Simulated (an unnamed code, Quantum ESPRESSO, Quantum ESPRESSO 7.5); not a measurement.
# 2H-LaCl2, 1 layer: capacitance across a vacuum gap

Wanted: the capacitance of 2H-LaCl2, 1 layer by the effective screening medium.

Main program and level: Quantum ESPRESSO 7.5; plane-wave DFT, LDA, GBRV ultrasoft pseudopotentials (geometry by the unnamed code with PAW datasets; geometry under PBE).

### Step 1. Set-up

The cell holds 3 atoms: 2 Cl and 1 La. Cell: a = 3.954 Å, b = 3.954 Å, c = 19.914 Å, α = 90.0°, β = 90.0°, γ = 120.0°. It derives from LaCl2. Vacuum lies along c.

This sheet is a model structure: its symmetry is held, and its stability is not tested here.

This run has no spin polarisation although its electron count is odd. A spin-polarised state was not tried and may lie lower.

### Step 2. Geometry from the unnamed code

A relaxation in the unnamed code fixes the structure of this slab for the runs on it.

input.yaml reads:

```yaml
crystal:
  lattice:
    - [3.953532, 0.0, 0.0]
    - [-1.976766, 3.4238591467, 0.0]
    - [0.0, 0.0, 19.9135169988]
  atoms:
    - { symbol: Cl, position: [0.3333333333, 0.6666666667, 0.4017371718] }
    - { symbol: La, position: [0.0, 0.0, 0.5] }
    - { symbol: Cl, position: [0.3333333333, 0.6666666667, 0.5982628282] }
kpoints:
  mp_grid: { grid: [12, 12, 1] }
hamiltonian:
  xc: pbe
scf:
  occupations: { method: fermi_dirac, width: 0.05 }
  convergence: { dr2_threshold: 1.0e-08 }
efield:
  axis: 3
  dipole_correction: true
  ramp_position: 0.97
  ramp_width: 0.04
relax:
  f_tol: 0.01
  cell: { fix: [c, alpha, beta] }
output:
  write_potential: true
  write_density: true
  volumetric_format: npy
```

Run with:

```
> dft run input.yaml --threads 4 --pin off --max-ram 8192MiB --backend cpu --events-out ev --progress --plain --runs-dir out
```

Numbers of over 12 decimals in the logs are rounded to 6 here.

What it wrote:

```text
Warning: relax.cell: scf.convergence.dr2_threshold = 1e-8 eV is looser than the 3e-10 eV advised for a relaxation that steers and ends on the stress (1e-10 eV for each atom of the cell: 3). What an SCF threshold leaves in a stress goes as its square root, and in the free energy as the threshold itself, and one threshold admits the most on a small cell: [figures from the program's tests cut] Set scf.convergence.dr2_threshold to 3e-10 eV or tighter. The threshold is an SCF's pass mark: one that does not reach it within its budget of iterations ends unconverged, or closes short of it on a stop that the run arms, and scf.convergence.dr2_threshold's page says what that costs each kind of run
Engine: dft, x86_64-unknown-linux-gnu
Pseudopotentials: kind: paw
Pseudopotential: Cl, paw, valence charge 7, recommended cutoff 420 eV (normal), Cl.paw
Pseudopotential: La, paw, valence charge 11, recommended cutoff 420 eV (normal), La.paw
Functional definition: PBE
  parameter kappa = 0.804
  parameter beta = 0.066725
  exchange = pbe_x(kappa = kappa, mu = beta*pi^2/3)
  correlation = pbe_c(beta = beta)
Crystal: 3 atoms, lattice volume = 269.556 Å³
Basis set: ecut = 420 eV, 5299 PW (Γ), exchange–correlation on 54×54×270 points (8 copies of the dense FFT grid, shifted against one another)
Bands: 17, of which v1, the nominal top of the filled ones, is band 13 counted from 1 (12 counted from 0)
Symmetry: 6 space group operations
k-points: 19 of 144 (time reversal used)
Non-local potential: Cl, projectors of the file, l = 0: 2, l = 1: 2, l = 2: 2
Non-local potential: La, projectors of the file, l = 0: 3, l = 1: 2, l = 2: 2, l = 3: 3
PAW form: soft (Blöchl's): semilocal exchange-correlation on the pseudo side does not see the compensation charge
PAW one-centre angular grid: Cl, 110 points (default); XC on 64 Gauss nodes
PAW one-centre angular grid: La, 590 points (default); XC on 64 Gauss nodes
Initial density: superposition of atomic densities (neutral atoms: chi_scale 0, normalization atom), corrected by the library's trained network
Initial wavefunctions: pseudopotential atomic-orbital guess
Functional: x = pbe(κ = 0.804, μ = 0.219515), c = pbe(β = 0.066725)
SCF iter   1: F=—  HF=-8415.080448 eV  |F-HF|=—  |Δ(HF+E_count)|=         —  Δρ=2.98e-3  dr2=3.99e-2  ethr=1.77e-3  p=0.000 e·Å  D=1.92e-4 V/Å  ΔV_dip=-0.00 eV  dr2_dipole=4.49e-8  V_vac-E_F(+/−)=4.74/4.74 eV  ⟨swp⟩=5.6  Hψ=1704  notcnv=0
efield: sawtooth ramp at fractional position 0.9700 (set: `efield.ramp_position`, or a place that a band, a saddle search or an elastic batch's reference lends), width 0.0400; the density the first Hamiltonian is built on has a dipole p = 0.000 e·Å; the dipole correction subtracts the counter field D = 1.92e-4 V/Å, which shifts the + side's vacuum level by -0.00 eV against the − side's; the planar-averaged density in the ramp window peaks in size at 2.9e-5 e/Å³
preconditioner: auto → LDOS  [metal: Δε(μ)=0.055 eV  Ē_g=10.620 eV  σ=0.050 eV  W_gap=0.25  n_scr=16 (ndim 8)  ℏωp=10.8 eV  f_vac=0.645  D(μ)=6.06/eV (n_scr^D=42)  β→1.0]
SCF iter   2: F=—  HF=-8415.081168 eV  |F-HF|=—  |Δ(HF+E_count)|=   7.21e-4  Δρ=1.41e-3  dr2=8.43e-3  ethr=1.60e-4  p=0.000 e·Å  D=3.56e-5 V/Å  ΔV_dip=-0.00 eV  dr2_dipole=2.36e-8  V_vac-E_F(+/−)=4.61/4.61 eV  ⟨swp⟩=3.3  Hψ=742  notcnv=0
SCF iter   3: F=—  HF=-8415.081797 eV  |F-HF|=—  |Δ(HF+E_count)|=   6.28e-4  Δρ=8.65e-4  dr2=4.39e-3  ethr=3.37e-5  p=0.000 e·Å  D=2.21e-5 V/Å  ΔV_dip=-0.00 eV  dr2_dipole=4.81e-9  V_vac-E_F(+/−)=4.66/4.66 eV  ⟨swp⟩=2.9  Hψ=646  notcnv=0
SCF iter   4: F=—  HF=-8415.081276 eV  |F-HF|=—  |Δ(HF+E_count)|=   5.20e-4  Δρ=4.59e-4  dr2=1.09e-3  ethr=1.76e-5  p=0.000 e·Å  D=6.30e-6 V/Å  ΔV_dip=-0.00 eV  dr2_dipole=1.25e-9  V_vac-E_F(+/−)=4.69/4.69 eV  ⟨swp⟩=2.0  Hψ=520  notcnv=0
SCF iter   5: F=—  HF=-8415.081353 eV  |F-HF|=—  |Δ(HF+E_count)|=   7.66e-5  Δρ=2.12e-4  dr2=1.34e-4  ethr=4.35e-6  p=0.000 e·Å  D=3.31e-9 V/Å  ΔV_dip=-0.00 eV  dr2_dipole=5.64e-11  V_vac-E_F(+/−)=4.71/4.71 eV  ⟨swp⟩=2.0  Hψ=532  notcnv=0
SCF iter   6: F=—  HF=-8415.081425 eV  |F-HF|=—  |Δ(HF+E_count)|=   7.22e-5  Δρ=7.88e-5  dr2=1.96e-5  ethr=5.36e-7  p=0.000 e·Å  D=1.01e-6 V/Å  ΔV_dip=-0.00 eV  dr2_dipole=3.34e-12  V_vac-E_F(+/−)=4.72/4.72 eV  ⟨swp⟩=2.0  Hψ=497  notcnv=0
SCF iter   7: F=—  HF=-8415.081429 eV  |F-HF|=—  |Δ(HF+E_count)|=   4.10e-6  Δρ=2.29e-5  dr2=1.91e-6  ethr=7.86e-8  p=0.000 e·Å  D=3.36e-7 V/Å  ΔV_dip=-0.00 eV  dr2_dipole=2.00e-12  V_vac-E_F(+/−)=4.72/4.72 eV  ⟨swp⟩=2.3  Hψ=521  notcnv=0
SCF iter   8: F=—  HF=-8415.081478 eV  |F-HF|=—  |Δ(HF+E_count)|=   4.91e-5  Δρ=8.33e-6  dr2=1.68e-7  ethr=7.65e-9  p=0.000 e·Å  D=4.24e-7 V/Å  ΔV_dip=-0.00 eV  dr2_dipole=9.00e-15  V_vac-E_F(+/−)=4.72/4.72 eV  ⟨swp⟩=2.6  Hψ=593  notcnv=0
SCF iter   9: F=—  HF=-8415.081479 eV  |F-HF|=—  |Δ(HF+E_count)|=   4.91e-7  Δρ=2.16e-6  dr2=1.22e-8  ethr=6.71e-10  p=0.000 e·Å  D=3.99e-7 V/Å  ΔV_dip=-0.00 eV  dr2_dipole=1.13e-14  V_vac-E_F(+/−)=4.72/4.72 eV  ⟨swp⟩=2.5  Hψ=547  notcnv=0
SCF iter  10: F=-8415.081479 eV  HF=-8415.081479 eV  |F-HF|=1.18e-8  |Δ(HF+E_count)|=   4.70e-8  Δρ=8.20e-7  dr2=1.38e-9  ethr=4.00e-11  p=0.000 e·Å  D=4.10e-7 V/Å  ΔV_dip=-0.00 eV  dr2_dipole=1.05e-13  V_vac-E_F(+/−)=4.72/4.72 eV  ⟨swp⟩=8.6  Hψ=2067  notcnv=0
SCF 1 converged in 10 iterations: F = -8415.081479 eV  dr2 = 1.38e-9
  greatest PAW one-centre occupation: 0.971 electrons in one spin orbital (limit 2), on the La atom at site 1 (counted from 0), in its partial waves of l = 0
relax step   1: F+E_penalty+E_count = -8415.08147901 eV  Δ(F+E_penalty+E_count) = +0.000e0 eV  max|allowed force component| = 7.693e-1 eV/Å  Δτ_max = 0.0000 Å  P = -0.855 GPa  Ω = 269.556 Å³  fix = [c, alpha, beta]  reactions: c -1.790 GPa  (10 SCF iters, accepted)
Crystal: 3 atoms, lattice volume = 273.806 Å³
Basis set: ecut = 420 eV, 5383 PW (Γ), exchange–correlation on 54×54×270 points (8 copies of the dense FFT grid, shifted against one another)
Initial density: handed on by an earlier stage of this run
Initial wavefunctions: those handed on with the density
iter 1 solved again at ethr=1.07e-3 eV; its pass at ethr=3.10e-3 eV (dr2=2.68e-1 eV) is discarded
SCF iter   1: F=—  HF=-8415.284162 eV  |F-HF|=—  |Δ(HF+E_count)|=         —  Δρ=5.08e-3  dr2=2.60e-1  ethr=1.07e-3  p=-0.000 e·Å  D=-4.93e-7 V/Å  ΔV_dip=0.00 eV  dr2_dipole=4.65e-11  V_vac-E_F(+/−)=4.63/4.63 eV  ⟨swp⟩=1.1  Hψ=2774  notcnv=0
[...]
SCF iter   6: F=—  HF=-8415.228954 eV  |F-HF|=—  |Δ(HF+E_count)|=   4.98e-5  Δρ=1.33e-5  dr2=5.44e-7  ethr=1.11e-8  p=-0.000 e·Å  D=-4.02e-7 V/Å  ΔV_dip=0.00 eV  dr2_dipole=4.70e-15  V_vac-E_F(+/−)=4.08/4.08 eV  ⟨swp⟩=2.2  Hψ=536  notcnv=0
SCF iter   7: F=—  HF=-8415.228955 eV  |F-HF|=—  |Δ(HF+E_count)|=   4.57e-7  Δρ=5.44e-6  dr2=5.43e-8  ethr=2.18e-9  p=-0.000 e·Å  D=-4.11e-7 V/Å  ΔV_dip=0.00 eV  dr2_dipole=5.07e-16  V_vac-E_F(+/−)=4.08/4.08 eV  ⟨swp⟩=2.1  Hψ=477  notcnv=0
SCF iter   8: F=-8415.228955 eV  HF=-8415.228955 eV  |F-HF|=1.59e-8  |Δ(HF+E_count)|=   2.62e-7  Δρ=1.40e-6  dr2=4.11e-9  ethr=4.00e-11  p=-0.000 e·Å  D=-4.42e-7 V/Å  ΔV_dip=0.00 eV  dr2_dipole=4.81e-14  V_vac-E_F(+/−)=4.08/4.08 eV  ⟨swp⟩=9.7  Hψ=2185  notcnv=0
SCF 3 converged in 8 iterations: F = -8415.228955 eV  dr2 = 4.11e-9
relax step   3: F+E_penalty+E_count = -8415.22895499 eV  Δ(F+E_penalty+E_count) = -7.424e-3 eV  max|allowed force component| = 3.524e-4 eV/Å  Δτ_max = 0.0052 Å  P = +0.071 GPa  Ω = 278.927 Å³  energy of the carried Pulay correction = -4.503e-5 eV  fix = [c, alpha, beta]  reactions: c -0.001 GPa  (8 SCF iters, accepted)
[...]
relax step   4: F+E_penalty+E_count = -8415.22990414 eV  Δ(F+E_penalty+E_count) = -9.492e-4 eV  max|allowed force component| = 3.761e-3 eV/Å  Δτ_max = 0.0104 Å  P = +0.005 GPa  Ω = 281.805 Å³  energy of the carried Pulay correction = -5.855e-5 eV  fix = [c, alpha, beta]  reactions: c +0.007 GPa  (7 SCF iters, accepted)
Basis set: ecut = 420 eV, 5539 PW (Γ), exchange–correlation on 60×60×270 points (8 copies of the dense FFT grid, shifted against one another)
Initial wavefunctions: pseudopotential atomic-orbital guess (no wavefunctions were taken with the density)
iter 1 solved again at ethr=2.82e-7 eV; its pass at ethr=3.10e-3 eV (dr2=7.04e-5 eV) is discarded
SCF iter   1: F=—  HF=-8415.229924 eV  |F-HF|=—  |Δ(HF+E_count)|=         —  Δρ=1.30e-5  dr2=5.10e-8  ethr=2.82e-7  p=0.000 e·Å  D=6.89e-8 V/Å  ΔV_dip=-0.00 eV  dr2_dipole=1.41e-13  V_vac-E_F(+/−)=4.05/4.05 eV  ⟨swp⟩=5.2  Hψ=2948  notcnv=0
efield: sawtooth ramp at fractional position 0.9700 (set: `efield.ramp_position`, or a place that a band, a saddle search or an elastic batch's reference lends), width 0.0400; the density the first Hamiltonian is built on has a dipole p = 0.000 e·Å; the dipole correction subtracts the counter field D = 6.89e-8 V/Å, which shifts the + side's vacuum level by -0.00 eV against the − side's; the planar-averaged density in the ramp window peaks in size at 1.5e-7 e/Å³
eigensolver tolerance schedule: the retry pair's looser diagonalisation over-reported the residual by 1381.26 of it (diagonalisation noise at 0.14 of the residual, at the tolerance the schedule requests for it); recorded, not acted on — ethr = c·dr2/N_el stays at c = 1.0e-1
preconditioner: auto → LDOS  [metal: Δε(μ)=0.033 eV  Ē_g=5.734 eV  σ=0.050 eV  W_gap=0.16  n_scr=16 (ndim 8)  ℏωp=8.0 eV  f_vac=0.660  D(μ)=6.96/eV (n_scr^D=54)  β→1.0]
SCF iter   2: F=—  HF=-8415.229990 eV  |F-HF|=—  |Δ(HF+E_count)|=   6.57e-5  Δρ=1.10e-6  dr2=5.12e-9  ethr=4.00e-11  p=0.000 e·Å  D=1.27e-7 V/Å  ΔV_dip=-0.00 eV  dr2_dipole=7.08e-14  V_vac-E_F(+/−)=4.05/4.05 eV  ⟨swp⟩=7.8  Hψ=2576  notcnv=0
SCF iter   3: F=-8415.229990 eV  HF=-8415.229990 eV  |F-HF|=7.97e-9  |Δ(HF+E_count)|=  6.55e-11  Δρ=6.87e-7  dr2=2.44e-9  ethr=2.05e-11  p=0.000 e·Å  D=1.31e-7 V/Å  ΔV_dip=-0.00 eV  dr2_dipole=1.86e-13  V_vac-E_F(+/−)=4.05/4.05 eV  ⟨swp⟩=6.5  Hψ=2102  notcnv=0
SCF 5 converged in 3 iterations: F = -8415.229990 eV  dr2 = 2.44e-9
relax step   5: F+E_penalty+E_count = -8415.22998981 eV  Δ(F+E_penalty+E_count) = -8.567e-5 eV  max|allowed force component| = 3.711e-3 eV/Å  Δτ_max = 0.0000 Å  P = +0.005 GPa  Ω = 281.805 Å³  fix = [c, alpha, beta]  reactions: c +0.007 GPa  stress off target by 4.53e-3 GPa on what of the cell is left free  SCF on the basis re-selected at this cell (its energy is not comparable with the rows above)  (3 SCF iters)
basis re-selected at this cell: Δ(F+E_penalty+E_count) = -8.567e-5 eV, ΔP = +0.001 GPa vs the last step (what re-selecting the basis moved, of the pressure what is left beyond the Pulay correction that the steps carried, after the strain that the cell walked since its last selection, with what the two solves' SCF thresholds leave and, on support functions, any second-order correction that the steps lacked; it is no measure of the basis error at this ecutwfc). The dense FFT grid was sized anew with the basis: this SCF ran on 30×30×135 points, the steps before it on 27×27×135, so part of this shift can come from that change (see relax.cell in the input reference). [rest of the remark cut]
WARN: The output density's exchange-correlation potential varies sharply where the density is thin. Do not read a vacuum level from v_tot or v_xc, or from such a field of the output density. On a cell that repeats whose density bears no net charge and no dipole along the vacuum's axis use v_es (v_loc + v_h of the components); under efield.dipole_correction with no amplitude use v_es + v_field, which holds any externa [...]
SCF converged after 3 iterations
Free energy (F): -8415.229990 eV
Harris-Foulkes:  -8415.229990 eV  (|F-HF|=7.97e-9)
Internal energy: -8415.177839 eV  (E = F + TS)
E sigma→0 (E₀):  -8415.203914 eV
Entropy (-TS):   -0.052151 eV (-17.384 meV/atom)
Fermi energy:    -0.387346 eV
Dipole field:    D = -0.000000 V/Å  (p = -0.000001 e·Å, saw-weighted, corrected)
Work function:   Φ+ = 4.0542 eV   Φ− = 4.0542 eV
Levels:          The Fermi level and band energies are counted from a zero that moves with the ramp; work functions are not
--- Per-component energies (eV) ---
  E_band       = -309.145125
  E_kinetic    = 513.740949
  E_local      = -8357.740500  (includes V_loc(G=0)·N_el)
  E_nonlocal   = 153.685227
  E_hartree    = 3915.287532
  E_xc         = -353.190752
  E_vxc        = -391.051823  (∫ρ·V_xc dr)
  E_paw        = -6735.890456  (= ΣΔE_a)
  E_vpaw       = -58.356564  (= ΣTr[D̂ρ^β])
  E_aug_tail   = 0.000179  (compensation charges beyond the density's cutoff)
  E_efield     = 0.000000  (sawtooth field / dipole correction)
  E_vefield    = 0.000002  (∫n·V_field dr)
  E_ewald      = 2448.929982
  E_smearing   = -0.052151  (= −TS)
  E_closure    = -0.000000  (closes the sum)
  Σ components = -8415.229990   (vs F -8415.229990, Δ=0.00e0)
--- Forces (eV/Å), atoms counted from 1 ---
  atom   1  Cl     0.00000000     0.00000000    -0.00370449
  atom   2  La     0.00000000     0.00000000    -0.00000650
  atom   3  Cl     0.00000000     0.00000000     0.00371153
  max |Σ_I F_I| component: 5.41e-7 eV/Å
--- Stress (GPa, compression-positive) ---
        0.004530       0.000000       0.000000
        0.000000       0.004530      -0.000000
        0.000000      -0.000000       0.007396
  P = ⅓ Tr σ = 0.0055 GPa (0.055 kbar)
--- Band table (eV; the first three rows and the last of 19) ---
  k-point 0: bands = [... 9 lower, -5.2146, -5.2146, -4.8942, -0.2614, 0.7328, 0.7819, 0.7819, 0.9136]
  k-point 1: bands = [... 9 lower, -5.2794, -5.2436, -4.8413, -0.2537, 0.7186, 0.7594, 0.7766, 0.8652]
  k-point 2: bands = [... 9 lower, -5.3204, -5.2255, -4.7930, -0.3111, 0.7030, 0.7137, 0.8045, 0.8095]
  k-point 18: bands = [... 9 lower, -5.4314, -5.1188, -5.0906, -0.1546, 0.5155, 0.6951, 0.7099, 0.8297]
--- Relaxed structure (4 steps of the walk, 4 accepted, 1 SCFs on fresh bases) ---
  F+E_penalty+E_count = -8415.22998981 eV   max|allowed force component| = 3.711e-3 eV/Å   (the final SCF, on the basis selected at the relaxed cell)
  cell:  # Å, volume = 281.8052 Å³
    - [4.042362, 0, 0]
    - [-2.021181, 3.500788, 0]
    - [0, 0, 19.9135169988]
  atoms:
    - { symbol: Cl, position: [0.333333, 0.666667, 0.412097] }
    - { symbol: La, position: [0, -2.878355989888597e-17, 0.500000] }
    - { symbol: Cl, position: [0.333333, 0.666667, 0.587903] }
```

Elapsed: 10 s, on 4 threads of Intel Xeon Platinum 8488C (Sapphire Rapids), shared host; peak memory 0.62 GiB.

Step by step:

```tsv
step	energy less that of the first step (eV)	largest force component (eV/Å)	pressure (GPa)	volume (Å³)
1	0.0000	0.7693	-0.85	269.56
2	-0.1401	0.0681	0.30	273.81
3	-0.1475	0.0004	0.07	278.93
4	-0.1484	0.0038	0.00	281.81
5*	-0.1485	0.0037	0.01	281.81
```

Relaxation steps marked * repeat the geometry before them on a plane-wave basis chosen anew for their cell, so energy and pressure can jump there.

Forces are held to the 6 operations that the run works with; a distortion that breaks them can't arise in this run.

```tsv
cell as run	before	after	change
a (Å)	3.954	4.042	+2.2 %
b (Å)	3.954	4.042	+2.2 %
```

The atoms that moved most (Å, along periodic axes as changes of fractional coordinates times the final cell, across vacuum about the mean position):

```tsv
atom	dx	dy	dz	length
Cl3	0.000	0.000	-0.206	0.206
Cl1	0.000	0.000	0.206	0.206
```

The relaxed structure:

```xyz
3
Lattice="4.0424 0.0000 0.0000 -2.0212 3.5008 0.0000 0.0000 0.0000 19.9135" Properties=species:S:1:pos:R:3
Cl    0.0000    2.3339    8.2063
La    0.0000    0.0000    9.9568
Cl    0.0000    2.3339   11.7072
```

Read from the output:

* free energy: -8415.2300 eV
* energy at zero smearing: -8415.2039 eV
* smearing term TS: 0.05215 eV
* Fermi energy: -0.3873 eV
* symmetry operations: 6
* work function of the upper face: 4.054 eV
* work function of the lower face: 4.054 eV
* dipole along the normal: -5.57e-7 e·Å

(Part 1 of 5 ends here.)

[Logs are printed without paths, hosts, clocks, repeated set-up lines and the standing remarks that a program may print on its own settings, such as how far it seeks lower states.]

[Hosts, paths, dates, database ids (printed as entryN), source tags and the programs' standing remarks are cut or masked in the printed files.]

[Maps of the electrostatic potential energy from the unnamed code leave out the sawtooth potential of an applied field or a dipole correction, so their vacuum need not be flat; planar profiles and work functions include it.]
